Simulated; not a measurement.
A plane-wave DFT run (scalar-relativistic PAW potentials unless the input names others): input and command.

```yaml
crystal:
  lattice:
    - [1.5944656916, -4.7584956379, 0.0]
    - [1.5944656916, 4.7584956379, 0.0]
    - [0.0, 0.0, 3.5236470861]
  atoms:
    - { symbol: B, position: [0.7537228605, 0.7537228605, 0.5] }
    - { symbol: B, position: [0.2462771395, 0.2462771395, 0.5] }
    - { symbol: P, position: [0.8296205088, 0.1703794912, 0.0] }
    - { symbol: P, position: [0.1703794912, 0.8296205088, 0.0] }
basis:
  ecutwfc: 420
kpoints:
  mp_grid: { grid: [16, 16, 14] }
hamiltonian:
  xc: pbe
  hubbard: { sites: [{ species: B, l: f, u_eff: 4.0 }] }
scf:
  occupations: { method: gaussian, width: 0.1 }
  max_iter: 60
output:
  forces: true
  eigenvalues: true
  stress: true
```

```bash
dft run input.yaml --threads 1 --pin off --max-ram 2560MiB --backend cpu --events-out ev --progress --plain --runs-dir out
```

Problem. Will this input run?

Solution. The program refuses it, because of a U on a shell that isn't there (hamiltonian.hubbard: not typed → {"sites": [{"species": "B", "l": "f", "u_eff": 4.0}]}). Without that key it is accepted.

Abridged log:
```
Error: inconsistent input (hamiltonian.hubbard.sites[].l, hamiltonian.hubbard.sites[].shell): the file of B doesn't list 4f, and it can't be added: PBE doesn't bind the shell 4f of the free atom, whose level lies at +1.10 eV. Type an atom or ion with it (hamiltonian.pseudopotentials.projection_atoms), take another file or name another shell
```